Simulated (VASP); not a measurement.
Write the native input for VASP 6.6.1 that does the following.

```yaml
Task: single point
Functional: PBE
Potentials_or_basis: VASP PAW PBE potentials, release 64 (Ge_d, Se)
Cutoff: 520 eV
k_mesh: 6 × 6 × 6
Occupations: fermi-dirac, width 0.02 eV
Spin: no spin polarisation
Dipole_correction: no
Further_INCAR_settings: ALGO = Fast; EDIFF = 1e-06; NBANDS = 20
```

The structure of GeSe2 lies in POSCAR:

```
GeSe2
1.0
    0.0000000000      3.2755225706      3.2755225706
    3.2755225706      0.0000000000      3.2755225706
    3.2755225706      3.2755225706      0.0000000000
Ge Se
1 2
Direct
    0.0000000000      0.0000000000      0.0000000000
    0.2500000000      0.2500000000      0.2500000000
    0.7500000000      0.7500000000      0.7500000000
```

The cell was built by a generator and needn't be a form met in nature.

These files were run (other wordings do the same):

INCAR

```
PREC     = Accurate       # precision mode
ENCUT    = 520            # plane-wave cutoff, eV
EDIFF    = 1E-6           # SCF threshold, eV
ISMEAR   = -1             # smearing method
SIGMA    = 0.02           # smearing width, eV
LREAL    = F              # projectors in reciprocal space
LASPH    = T              # aspherical terms in the spheres
NELM     = 100            # most SCF steps
ALGO     = Fast           # electronic algorithm
ISIF     = 2              # what is computed and relaxed
LWAVE    = F              # write WAVECAR
LCHARG   = F              # write CHGCAR
GGA      = PE             # functional
NBANDS   = 20             # bands
```

KPOINTS

```
Automatic mesh
0
Gamma
  6 6 6
```

Potentials or basis: VASP PAW PBE potentials, release 64 (Ge_d, Se).

Run with:

```bash
$ cat potpaw_PBE.64/Ge_d/POTCAR potpaw_PBE.64/Se/POTCAR > POTCAR
$ mpirun -np 1 vasp_std > vasp.out
```

It gave:

The pressure is 1.1 GPa and the band gap on the k mesh is none (metal or under the smearing width).

It took 16 s on 1 thread of Intel(R) Xeon(R) Platinum 8488C (Sapphire Rapids) (shared host), peak memory 0.2 GiB.
